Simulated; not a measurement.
Theory: DFT PBE, scalar-relativistic, plane waves, PAW. All cells share a 420 eV cutoff and Γ-centred k meshes spaced at most about 0.3 Å⁻¹ (2π included). No spin polarisation.

These are static total energies at zero pressure.

Two relaxed structures of Mg5CdSe6:

A.

Space group P-4m2 (No. 115). a = 4.270 Å, b = 4.270 Å, c = 18.027 Å, α = 90.00°, β = 90.00°, γ = 90.00°
| atom | site | symmetry | x | y | z |
| --- | --- | --- | --- | --- | --- |
| Mg | 2e | 2mm. | 0.0000 | 0.0000 | 0.6646 |
| Mg | 2f | 2mm. | 0.5000 | 0.5000 | 0.8292 |
| Mg | 1c | -4m2 | 0.5000 | 0.5000 | 0.5000 |
| Cd | 1a | -4m2 | 0.0000 | 0.0000 | 0.0000 |
| Se | 2g | 2mm. | 0.5000 | 0.0000 | 0.7469 |
| Se | 2g | 2mm. | 0.0000 | 0.5000 | 0.9109 |
| Se | 2g | 2mm. | 0.5000 | 0.0000 | 0.4177 |

B.

Space group P-3m1 (No. 164). a = 3.924 Å, b = 3.924 Å, c = 19.238 Å, α = 90.00°, β = 90.00°, γ = 120.00°
```csv
atom,site,symmetry,x,y,z
Mg,2d,3m.,0.3333,0.6667,0.8293
Mg,2d,3m.,0.6667,0.3333,0.6647
Mg,1b,-3m.,0.0000,0.0000,0.5000
Cd,1a,-3m.,0.0000,0.0000,0.0000
Se,2c,3m.,0.0000,0.0000,0.7469
Se,2d,3m.,0.3333,0.6667,0.5823
Se,2d,3m.,0.3333,0.6667,0.0891
```

Problem. Which form is favoured at zero pressure, and by what margin per atom?

Solution. A is lower, by 42 meV/atom. A has Mg and Cd ordered on zinc blende sites, space group P-4m2 (No. 115), 27.4 Å³/atom and a gap of 2.00 eV on its mesh; B has Mg and Cd ordered on rock salt sites, space group P-3m1 (No. 164), 21.4 Å³/atom and a gap of 1.10 eV. Counting Se atoms around Cd and Mg (those within 1.25 times the shortest such distance or 1.15 times the sum of covalent radii, 1.27 where that leaves under three), A has Mg 4, Cd 4 and B has Mg 6, Cd 6. The lower one is the more open, so pressure narrows the difference. In A, around Mg on a site of symmetry 2mm lie 4 Se at 2.60 Å; Cd has 4 Se at 2.67 Å; Se on its first site has 4 Mg at 2.60 Å; 4 more sites not described. In B, around Mg on a site of symmetry 3m lie 6 Se at 2.76–2.77 Å; around Cd lie 6 Se at 2.84 Å; around Se on its first site lie 6 Mg at 2.76–2.77 Å; 4 more sites not described. Both come from invented guesses. Shaken at random and relaxed again, A came back.

Kohn–Sham gaps at this level usually fall short of measured ones. Cells without such a test can be saddle points.
